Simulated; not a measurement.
The system is HgO.

```
Hg O
1.0
     3.24597    0.00000    0.00000
     0.00000    3.24597    0.00000
     0.00000    0.00000    3.24597
Hg O
1 1
Cartesian
  0.0000 0.0000 0.0000
  1.6230 1.6230 1.6230
```

The cell was built by a generator and needn't be a form met in nature.

```yaml
Program: an electronic-structure code
Task: relaxation of cell and atoms
Functional: HSE06
Potentials_or_basis: built-in PAW
Cutoff: "420 eV (not typed: the program's choice for these potentials)"
k_mesh: 4 × 4 × 4
Occupations: fermi-dirac, width 0.05 eV
Spin: no spin polarisation
```

At the start: volume 17.10 Å³/atom.

Problem. Where does the relaxation end?

Solution. It ends after 8 steps and the volume is 13.09 Å³/atom (-23.5 %); space group Pm-3m (No. 221, to 0.05 Å).

The path:
```csv
step,energy change (eV),largest force (eV/Å),volume (Å³)
1,0.0000,0.0000,34.20
2,-0.5072,0.0000,29.44
3,-0.6327,0.0000,25.14
4,-0.6529,0.0000,26.31
5,-0.6531,0.0000,26.26
6,-0.6462,0.0000,26.26
7,-0.6465,0.0000,26.18
8,-0.6463,0.0000,26.18
```

Final structure:
```
Hg O
1.0
     2.96927    0.00000    0.00000
     0.00000    2.96927    0.00000
     0.00000    0.00000    2.96927
Hg O
1 1
Direct
  0.00000 0.00000 0.00000
  0.50000 0.50000 0.50000
```

Caveat: the k mesh is coarse (spacing up to 0.48 Å⁻¹), so the values aren't converged, least of all with exact exchange; the volume moved by over 15 %; the plane-wave basis is chosen anew once the cell has moved, so the energies of steps on either side of that aren't comparable; the pressure holds a Pulay correction of +0.4 GPa for the finite cutoff; the PAW data sets come from PBE, with cores solved anew for the run's functional, which leaves a small shift of forces and pressure.

Timing: the HSE06 cell relaxation behind this (2 atoms in its input) took 48 s of wall time on one NVIDIA H100 GPU, with 2 threads of AMD EPYC 7R13 (Zen 3). The host was shared with other jobs. The program was a development build.
